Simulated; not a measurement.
**Notes on La₂Mg₄Au**

```
Au La Mg
1.0
     4.58483    0.12141   -0.00263
     2.14983   -5.49881   -0.06920
     0.00471   -0.10355   -8.19409
Au La Mg
1 2 4
Direct
  0.82312 0.38807 0.75942
  0.15674 0.86064 0.76217
  0.91127 0.13365 0.25765
  0.28885 0.28024 0.96990
  0.70344 0.58448 0.44024
  0.59460 0.73214 0.08934
  0.43851 0.31779 0.54743
```

The numbers come from plane-wave PAW DFT: PBE, no spin polarisation, 420 eV, 4×3×3 Γ-centred k points, fermi-dirac occupations (width 0.1 eV). Nothing was relaxed.

**Question.** What is the formation energy?

**Answer.** 0.04 eV an atom against the elements' usual phases (free molecules for gases, crystals otherwise, with no correction for O₂ or N₂), too near zero to call. Relaxing would lower it.

**Question.** How is the charge shared?

**Answer.** Bader charges in e: La +0.42 to +0.97, Mg +0.04 to +0.55, Au -2.62. In the mean La gives up most and Au takes most.

**Question.** Which atom feels the largest force, and which way?

**Answer.** The largest is on Mg5: 3.00 eV/Å, components (1.63, -2.51, -0.11). It makes 151° with the line to a nearest neighbour, Mg7 at 2.44 Å, pointing away from it.

**Question.** What happens at the Fermi level?

**Answer.** It is a metal, with about 6.9 states/eV a cell as the mean within 0.25 eV of the Fermi level.

Origin: a cell with a point defect, so it need not be a known compound. Caveats: the k mesh is coarse if the cell is a metal; atoms or cell far from equilibrium; f levels without a U or exact exchange are poorly placed.

It took 99 s on 2 threads of Arm Neoverse N1, with other jobs on the host, peak memory 0.51 GiB, starting from a saved density. The time holds forces, stress, Bader, DOS, ELF.
